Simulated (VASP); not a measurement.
# NaF in VASP: work function with PBE

Aim: the work function of NaF with PBE.

All numbers are computed with VASP 6.6.1; they aren't measurements. Logs are shortened: lines on timing, memory, paths and dates and some standing lists are left out, and cuts for length are marked.

## Step 1: The structure

The cell holds a slab with vacuum, 22 atoms: a = 3.319 Å, b = 4.694 Å, c = 30.595 Å, α = 90.00°, β = 90.00°, γ = 90.00°.

The cell was built by a generator and needn't be a form met in nature.

## Step 2: Work function, PBE

Input file INCAR:

```
SYSTEM = NaF
PREC     = Accurate       ! precision mode
ENCUT    = 520            ! plane-wave cutoff, eV
EDIFF    = 1E-6           ! SCF threshold, eV
ISMEAR   = 0              ! smearing method
SIGMA    = 0.03           ! smearing width, eV
LREAL    = .False.        ! projectors in reciprocal space
LASPH    = .True.         ! aspherical terms in the spheres
NELM     = 60             ! most SCF steps
ALGO     = Normal         ! electronic algorithm
ISIF     = 2              ! what is computed and relaxed
LWAVE    = .False.        ! write WAVECAR
LCHARG   = .True.         ! write CHGCAR
LDIPOL   = .True.       
IDIPOL   = 3            
DIPOL    = 0.5 0.5 0.500
GGA      = PE             ! functional
LVHAR    = .True.       
LVACPOTAV= .True.       
KPAR     = 8
```

Input file KPOINTS:

```
Automatic mesh
0
Gamma
  8 6 1
  0 0 0
```

Input file POSCAR:

```
NaF                                     
1.0
    3.3190602400      0.0000000000      0.0000000000
    0.0000000000      4.6938600000      0.0000000000
    0.0000000000      0.0000000000     30.5952788900
  Na              F             
    11    11
Direct
     0.0000000000000000    1.0000000000000000    0.2316201295378917
     0.5000000000000000    0.5000000000000000    0.2807597503847375
     0.0000000000000000    1.0000000000000000    0.3372617560396769
     0.5000000000000000    0.5000000000000000    0.3910451670533533
     0.0000000000000000    0.0000000000000000    0.4457231660759449
     0.5000000000000000    0.5000000000000000    0.5000016600000023
     1.0000000000000000    0.0000000000000000    0.5542768339240554
     0.5000000000000000    0.5000000000000000    0.6089581429466432
     0.0000000000000000    0.0000000000000000    0.6627382439603230
     0.5000000000000000    0.5000000000000000    0.7192435596152662
     0.0000000000000000    0.0000000000000000    0.7683798704621082
     0.0000000000000000    0.5000000000000000    0.2298729033571351
     0.5000000000000000    0.0000000000000000    0.2816483800529612
     0.0000000000000000    0.5000000000000000    0.3369057147610564
     0.5000000000000000    0.0000000000000000    0.3912258990428610
     0.0000000000000000    0.5000000000000000    0.4456372658271819
     0.5000000000000000    0.0000000000000000    0.5000016600000023
     0.0000000000000000    0.5000000000000000    0.5543627341728181
     0.5000000000000000    0.0000000000000000    0.6087774109571357
     0.0000000000000000    0.5000000000000000    0.6630942852389434
     0.5000000000000000    0.0000000000000000    0.7183549299470425
     0.0000000000000000    0.5000000000000000    0.7701270966428646
```

Potentials or basis: VASP PAW PBE potentials, release 64 (Na_pv, F).

Command:

```sh
> cat potpaw_PBE.64/Na_pv/POTCAR potpaw_PBE.64/F/POTCAR > POTCAR
> mpirun -np 8 vasp_std > vasp.out
```

OUTCAR:

```text
SYSTEM = NaF
   PREC = Accurate
   ENCUT = 520
   EDIFF = 1E-6
   ISMEAR = 0
   LREAL = .False.
   LASPH = .True.
   NELM = 60
   ISIF = 2
   GGA = PE

 ion  position               nearest neighbor table
   1  0.000  0.000  0.232-  13 2.26  13 2.26  12 2.35  12 2.35
   2  0.500  0.500  0.281-  12 2.28  12 2.28  13 2.35  13 2.35
   3  0.000  0.000  0.337-  15 2.34  15 2.34  14 2.35  14 2.35
   4  0.500  0.500  0.391-  14 2.34  14 2.34  15 2.35  15 2.35
   5  0.000  0.000  0.446-  16 2.35  16 2.35  17 2.35  17 2.35
   6  0.500  0.500  0.500-  17 2.35  17 2.35  18 2.35  18 2.35  16 2.35  16 2.35
   7  0.000  0.000  0.554-  18 2.35  18 2.35  17 2.35  17 2.35
   8  0.500  0.500  0.609-  20 2.34  20 2.34  19 2.35  19 2.35
   9  0.000  0.000  0.663-  19 2.34  19 2.34  20 2.35  20 2.35
  10  0.500  0.500  0.719-  22 2.28  22 2.28  21 2.35  21 2.35
  11  0.000  0.000  0.768-  21 2.26  21 2.26  22 2.35  22 2.35
  12  0.000  0.500  0.230-   2 2.28   2 2.28   1 2.35   1 2.35
  13  0.500  0.000  0.282-   1 2.26   1 2.26   2 2.35   2 2.35
  14  0.000  0.500  0.337-   4 2.34   4 2.34   3 2.35   3 2.35
  15  0.500  0.000  0.391-   3 2.34   3 2.34   4 2.35   4 2.35
  16  0.000  0.500  0.446-   5 2.35   5 2.35   6 2.35   6 2.35
  17  0.500  0.000  0.500-   6 2.35   6 2.35   7 2.35   7 2.35   5 2.35   5 2.35
  18  0.000  0.500  0.554-   7 2.35   7 2.35   6 2.35   6 2.35
  19  0.500  0.000  0.609-   9 2.34   9 2.34   8 2.35   8 2.35
  20  0.000  0.500  0.663-   8 2.34   8 2.34   9 2.35   9 2.35
  21  0.500  0.000  0.718-  11 2.26  11 2.26  10 2.35  10 2.35
  22  0.000  0.500  0.770-  10 2.28  10 2.28  11 2.35  11 2.35

  LATTYP: Found a simple orthorhombic cell.
 ALAT       =     3.3190602400
 B/A-ratio  =     1.4142135606
 C/A-ratio  =     9.2180547136

  Lattice vectors:

 A1 = (   3.3190602400,   0.0000000000,   0.0000000000)
 A2 = (   0.0000000000,   4.6938600000,   0.0000000000)
 A3 = (   0.0000000000,   0.0000000000,  30.5952788900)

Analysis of symmetry for initial positions (statically):
=====================================================================
 Subroutine PRICEL returns:
 Original cell was already a primitive cell.

 Routine SETGRP: Setting up the symmetry group for a
 simple orthorhombic supercell.

 Subroutine GETGRP returns: Found  8 space group operations
 (whereof  8 operations were pure point group operations)
 out of a pool of  8 trial point group operations.

The static configuration has the point symmetry D_2h.

Analysis of symmetry for dynamics (positions and initial velocities):
=====================================================================
 Subroutine PRICEL returns:
 Original cell was already a primitive cell.

 Routine SETGRP: Setting up the symmetry group for a
 simple orthorhombic supercell.

 Subroutine GETGRP returns: Found  8 space group operations
 (whereof  8 operations were pure point group operations)
 out of a pool of  8 trial point group operations.

The dynamic configuration has the point symmetry D_2h.

 Subroutine INISYM returns: Found  8 space group operations
 (whereof  8 operations are pure point group operations),
 and found     1 'primitive' translations

----------------------------------------------------------------------------------------

                                     Primitive cell

  volume of cell :     476.6501

  direct lattice vectors                    reciprocal lattice vectors
     3.319060240  0.000000000  0.000000000     0.301290103  0.000000000  0.000000000
     0.000000000  4.693860000  0.000000000     0.000000000  0.213044275  0.000000000
     0.000000000  0.000000000 30.595278890     0.000000000  0.000000000  0.032684781

  length of vectors
     3.319060240  4.693860000 30.595278890     0.301290103  0.213044275  0.032684781

  position of ions in fractional coordinates (direct lattice)
     0.000000000  0.000000000  0.231620130
     0.500000000  0.500000000  0.280759750
     0.000000000  0.000000000  0.337261756
     0.500000000  0.500000000  0.391045167
     0.000000000  0.000000000  0.445723166
     0.500000000  0.500000000  0.500001660
[... 14 lines left out ...]
     0.500000000  0.000000000  0.718354930
     0.000000000  0.500000000  0.770127097

  ion indices of the primitive-cell ions
   primitive index   ion index
                 1           1
                 2           2
                 3           3
                 4           4
                 5           5
                 6           6
[... 14 lines left out ...]
                21          21
                22          22

----------------------------------------------------------------------------------------

 KPOINTS: Automatic mesh

Automatic generation of k-mesh.
 Grid dimensions read from file:
 generate k-points for:    8    6    1

 Generating k-lattice:

  Cartesian coordinates                     Fractional coordinates (reciprocal lattice)
     0.037661263  0.000000000  0.000000000     0.125000000  0.000000000  0.000000000
     0.000000000  0.035507379  0.000000000     0.000000000  0.166666667  0.000000000
     0.000000000  0.000000000  0.032684781     0.000000000  0.000000000  1.000000000

  Length of vectors
     0.037661263  0.035507379  0.032684781

  Shift w.r.t. Gamma in fractional coordinates (k-lattice)
     0.000000000  0.000000000  0.000000000

 Subroutine IBZKPT returns following result:
 ===========================================

 Found     20 irreducible k-points:

 Following reciprocal coordinates:
            Coordinates               Weight
  0.000000  0.000000  0.000000      1.000000
  0.125000  0.000000  0.000000      2.000000
  0.250000  0.000000  0.000000      2.000000
  0.375000  0.000000  0.000000      2.000000
  0.500000  0.000000  0.000000      1.000000
  0.000000  0.166667  0.000000      2.000000
[... 12 lines left out ...]
  0.375000  0.500000  0.000000      2.000000
  0.500000  0.500000  0.000000      1.000000
   k-points           NKPTS =     20   k-points in BZ     NKDIM =     20   number of bands    NBANDS=     92
   number of dos      NEDOS =    301   number of ions     NIONS =     22
   total plane-waves  NPLWV = 241920
   dimension x,y,z NGX =    28 NGY =   36 NGZ =  240
   dimension x,y,z NGXF=    56 NGYF=   72 NGZF=  480
   ions per type =              11  11
   NGX,Y,Z   is equivalent  to a cutoff of  14.02, 12.75, 13.04 a.u.
   NGXF,Y,Z  is equivalent  to a cutoff of  28.05, 25.50, 26.08 a.u.
 SYSTEM =  NaF
   PREC   = accura    normal or accurate (medium, high low for compatibility)
   ISTART =      0    job   : 0-new  1-cont  2-samecut
   ICHARG =      2    charge: 1-file 2-atom 10-const
   ISPIN  =      1    spin polarized calculation?
   LNONCOLLINEAR =      F non collinear calculations
   LSORBIT =      F    spin-orbit coupling
   LASPH  =      T    aspherical Exc in radial PAW
   ENCUT  =  520.0 eV  38.22 Ry    6.18 a.u.   6.17  8.73 56.89*2*pi/ulx,y,z
   NELM   =     60;   NELMIN=  2; NELMDL= -5     # of ELM steps
   EDIFF  = 0.1E-05   stopping-criterion for ELM
   LREAL  =      F    real-space projection
   EDIFFG = 0.1E-04   stopping-criterion for IOM
   NSW    =      0    number of steps for IOM
   IBRION =     -1    ionic relax: 0-MD 1-quasi-New 2-CG
   NFREE  =      0    steps in history (QN), initial steepest desc. (CG)
   ISIF   =      2    stress and relaxation
   ISYM   =      2    0-nonsym 1-usesym 2-fastsym
   POTIM  = 0.5000    time-step for ionic-motion
   TEBEG  =    0.0;   TEEND  =   0.0 temperature during run
   PSTRESS=    0.0 pullay stress
   NELECT =     154.0000    total number of electrons
   NUPDOWN=      -1.0000    fix difference up-down
   EMIN   =  10.00;   EMAX   =-10.00  energy-range for DOS
   EFERMI =   0.00;   METHOD = LEGACY
   ISMEAR =     0;   SIGMA  =   0.03  broadening in eV -4-tet -1-fermi 0-gaus
   EFERMI_NEDOS =   21; number of points for ismear=-14 and -15
   IALGO  =     38    algorithm
   IMIX   =      4    mixing-type and parameters
     AMIX     =   0.40;   BMIX     =  1.00
     AMIX_MAG =   1.60;   BMIX_MAG =  1.00
  volume/ion in A,a.u.               =      21.67       146.21
  Fermi-wavevector in a.u.,A,eV,Ry     =   1.123350  2.122824 17.169406  1.261916
  Thomas-Fermi vector in A             =   2.260016
   LORBIT       =      0    0 simple, 1 ext, 2 COOP (PROOUT), +10 PAW based schemes
   GGA     = PE    functional components
   LHFCALC =     F    Hartree Fock is set to
   AEXX    =    0.0000 exact exchange contribution
   IVDW    =     0    specifies the selected vdW correction
   LEPSILON=     F    determine dielectric tensor
   LRPA    =     F    only Hartree local field effects (RPA)
 non-spin polarized calculation
 Gauss-broadening in eV      SIGMA  =   0.03
  energy-cutoff  :      520.00
  volume of cell :      476.65
 maximum number of plane-waves:     12886
 NGX is ok and might be reduce to    28
   NGX = 13   NGY = 17   NGZ =113

 number of electron     154.0000111 magnetization

 dipolmoment           0.000000      0.000000     -0.002083 electrons x Angstroem

 Free energy of the ion-electron system (eV)
  ---------------------------------------------------
  ext. energy  EPLUGINS =         0.00000000
  ---------------------------------------------------
  free energy    TOTEN  =       -93.05991195 eV

  energy without entropy =      -93.05991195  energy(sigma->0) =      -93.05991195

 E-fermi :  -3.2466     XC(G=0):  -5.7285

 val. band max:       -3.4245638852   @ k =   0.0000   0.0000   0.0000
 cond. band min:       1.4200798128   @ k =   0.0000   0.0000   0.0000
 fundamental gap:      4.8446436981
 Fermi energy:        -3.2465967051

 k-point     1 :       0.0000    0.0000    0.0000
  band No.  band energies     occupation
      1     -24.2959      2.00000
      2     -24.2728      2.00000
      3     -24.1060      2.00000
      4     -24.0818      2.00000
      5     -24.0302      2.00000
      6     -24.0062      2.00000
[... 81 lines left out ...]
     88       6.2967      0.00000
     89       7.3199      0.00000

 k-point     2 :       0.1250    0.0000    0.0000
  band No.  band energies     occupation
      1     -24.2938      2.00000
      2     -24.2707      2.00000
      3     -24.1188      2.00000
      4     -24.0947      2.00000
      5     -24.0290      2.00000
      6     -24.0050      2.00000
[... 1654 lines left out ...]
      5     -24.1120      2.00000
      6     -24.0881      2.00000
[... 81 lines left out ...]
     88       7.2745      0.00000
     89       7.5149      0.00000
 [bands above 89 left out]

------------------------ aborting loop because EDIFF is reached ----------------------------------------

  FORCE on cell =-STRESS in cart. coord.  units (eV):
  Direction    XX          YY          ZZ          XY          YZ          ZX
  --------------------------------------------------------------------------------------
  -------------------------------------------------------------------------------------
  Total        1.9943185     -3.3813999     -0.3870336      0.0000000      0.0000000      0.0000000
  in kB        6.7035586    -11.3659942     -1.3009470      0.0000000      0.0000000      0.0000000
  external PRESSURE =      -1.9877942 kB  Pullay stress =       0.0000000 kB

 VOLUME and BASIS-vectors are now :
 -----------------------------------------------------------------------------
  energy-cutoff  :      520.00
  volume of cell :      476.65
      direct lattice vectors                 reciprocal lattice vectors
     3.319060240  0.000000000  0.000000000     0.301290103  0.000000000  0.000000000
     0.000000000  4.693860000  0.000000000     0.000000000  0.213044275  0.000000000
     0.000000000  0.000000000 30.595278890     0.000000000  0.000000000  0.032684781

 POSITION                                       TOTAL-FORCE (eV/Angst)
 -----------------------------------------------------------------------------------
      0.00000      0.00000      7.08648        -0.000000      0.000000     -0.000987
      1.65953      2.34693      8.58992        -0.000000      0.000000     -0.002200
      0.00000      0.00000     10.31862        -0.000000      0.000000      0.002181
      1.65953      2.34693     11.96414        -0.000000      0.000000     -0.001710
      0.00000      0.00000     13.63702        -0.000000      0.000000     -0.006367
      1.65953      2.34693     15.29769        -0.000000      0.000000      0.000000
[... 14 lines left out ...]
      1.65953      0.00000     21.97827        -0.000000      0.000000      0.000667
      0.00000      2.34693     23.56225         0.000000      0.000000     -0.002385
 -----------------------------------------------------------------------------------
    total drift:                                0.000000      0.000000     -0.717971

  FREE ENERGIE OF THE ION-ELECTRON SYSTEM (eV)
  ---------------------------------------------------
  free  energy   TOTEN  =       -93.0599119516 eV

  energy  without entropy=      -93.0599119516  energy(sigma->0) =      -93.05991195

 vacuum level on the upper side and lower side of the slab         2.775         2.799
```

Wall time 6.9 min (8 MPI ranks of AMD EPYC 7R13 (Zen 3), shared host); peak memory 0.9 GiB.

What came out:

* Free energy: -93.0599 eV
* Largest force: 0.006 eV/Å
* Band gap on the k mesh: 4.84 eV, direct
* Ionisation potential of the upper face: 6.20 eV

Forces in eV/Å, atoms in the order of the input:
```
Na   0.000  0.000 -0.001
Na   0.000  0.000 -0.002
Na   0.000  0.000  0.002
Na   0.000  0.000 -0.002
Na   0.000  0.000 -0.006
Na   0.000  0.000  0.000
Na   0.000  0.000  0.006
Na   0.000  0.000  0.002
Na   0.000  0.000 -0.002
Na   0.000  0.000  0.002
Na   0.000  0.000  0.001
F    0.000  0.000  0.002
F    0.000  0.000 -0.001
F    0.000  0.000  0.001
F    0.000  0.000 -0.004
F    0.000  0.000 -0.002
F    0.000  0.000  0.000
F    0.000  0.000  0.002
F    0.000  0.000  0.004
F    0.000  0.000 -0.001
F    0.000  0.000  0.001
F    0.000  0.000 -0.002
```
